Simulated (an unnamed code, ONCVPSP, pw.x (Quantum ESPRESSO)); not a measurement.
**Equation-of-state test of one ONCV potential (molybdenum)**

molybdenum, optimised norm-conserving Vanderbilt (ONCV), made with ONCVPSP 4.0.1 (PBE, scalar-relativistic). Core [Ar] 3d10, reference 4s2 4p6 4d4 5s2. Waves: 4s+5s: rc 1.75 bohr, ncon 3, nbas 6, qcut 6.4 1/bohr, 2 projectors; 4p: rc 1.55 bohr, ncon 4, nbas 8, qcut 7.7 1/bohr, 2 projectors, debl 2 Ha; 4d: rc 1.80 bohr, ncon 3, nbas 8, qcut 7.5 1/bohr, 2 projectors, debl 3 Ha. Local part: polynomial inside 1.25 bohr (lpopt 5, dvloc0 3 Ha). Core correction: none.

Atomic tests: cutoffs needed: 21 Ha and 26 Ha (the cutoffs (Ha) at which the residual kinetic energy of the hardest occupied pseudo-wave falls to 1 and 0.1 mHa per electron); ghost test: no bound ghost flagged; GHOST(+) flagged for d at 24.7 eV; largest excitation error: -32 meV (all-electron minus pseudo) for 4s2 4p6 4d3 5s0, out of 4 test configurations.

Crystal test: bcc Mo in pw.x 7.5, no spin, 15³ k-points, Fermi–Dirac smearing 0.01 Ry, cutoffs 60/240 Ry. The reference is all-electron LAPW (unnamed code) with the same functional, mesh and smearing; V0 and B0 come from Birch–Murnaghan fits to the pressures at five volumes. Errors are pseudo minus all-electron; Δ is the rms difference of the E(V) curves that follow from these fits, minima aligned, over ±6 % about the mean V0. Mesh and smearing are coarse, so the numbers serve the comparison and aren't converged zero-temperature values; the lattice is a test structure that the element need not adopt.

```json
{"V (Å³/atom)": "15.012", "P all-electron (GPa)": "14.82", "P pseudo (GPa)": "7.88"}
{"V (Å³/atom)": "15.407", "P all-electron (GPa)": "6.93", "P pseudo (GPa)": "0.37"}
{"V (Å³/atom)": "15.802", "P all-electron (GPa)": "-0.00", "P pseudo (GPa)": "-6.20"}
{"V (Å³/atom)": "16.197", "P all-electron (GPa)": "-6.08", "P pseudo (GPa)": "-11.95"}
{"V (Å³/atom)": "16.592", "P all-electron (GPa)": "-11.41", "P pseudo (GPa)": "-16.97"}
```

All-electron: a0 = 3.162 Å (V0 = 15.80 Å³/atom), B0 = 259.2 GPa.

Pseudopotential: mean pressure error (GPa): -6.23; a0 (Å): 3.136; a0 error (%): -0.80; B0 error (%): +5.0; Δ (meV/atom): 21.7. This is a poor potential for the solid. The generator flags a localised state at positive energy (d at 25 eV).

Problem. At the middle volume, how do free energy and pressure move when the wave cutoff is lowered (ecutrho kept at four times it)?

Solution.

| cutoff (Ry) | shift of F (meV/atom) | shift of P (GPa) |
| --- | --- | --- |
| 27 | +1696.2 | -46.62 |
| 36 | +458.5 | -16.98 |
| 48 | +46.9 | -3.39 |

The run at the middle volume (120 k-points, 7 iterations) took about 15 s on one core of a shared host (Intel(R) Xeon(R) Processor @ 2.60GHz, 24 threads, 32 GiB, load 8).
